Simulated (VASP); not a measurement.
TaBe:

```
Ta Be
1.0
     0.00000    2.16700    2.16700
     2.16700    0.00000    2.16700
     2.16700    2.16700    0.00000
Ta Be
1 1
Direct
  0.50000 0.50000 0.50000
  0.00000 0.00000 0.00000
```

The cell was built by a generator and needn't be a form met in nature.

* Program: VASP 6.6.1
* Task: relaxation of cell and atoms
* Functional: PBE
* Potentials or basis: VASP PAW PBE potentials, release 64 (Ta_pv, Be)
* Cutoff: 600 eV
* k mesh: 11 × 11 × 11
* Occupations: methfessel-paxton, width 0.1 eV
* Spin: no spin polarisation

At the start: pressure 91.9 GPa; volume 10.18 Å³/atom.

**Question.** Where does the relaxation end?

**Answer.** Over 5 steps the energy falls by 819.9 meV/atom and the volume is 13.86 Å³/atom (+36.2 %); space group Fm-3m (No. 225, to 0.05 Å).

The path:
```csv
step,energy change (eV),largest force (eV/Å),pressure (GPa),volume (Å³)
1,0.0000,0.0000,91.86,20.35
2,0.3332,0.0000,-28.94,42.83
3,-1.6287,0.0000,-4.25,28.52
4,-1.6387,0.0000,-1.39,27.97
5,-1.6398,0.0000,0.02,27.72
```

Final structure:
```
CELL_PARAMETERS angstrom
0.00000 2.40211 2.40211
2.40211 0.00000 2.40211
2.40211 2.40211 0.00000
ATOMIC_POSITIONS crystal
Ta 0.50000 0.50000 0.50000
Be 0.00000 0.00000 0.00000
```

Caveat: the volume moved by over 15 % at a fixed basis, so the end points are rough.

Cost: the PBE cell relaxation behind this (2 atoms in its input) took 28 s (wall time) on one MPI rank of Intel Xeon 6975P-C (Granite Rapids). Launch command: `mpirun -np 1 vasp_std > vasp.out`. The host was shared with other jobs.
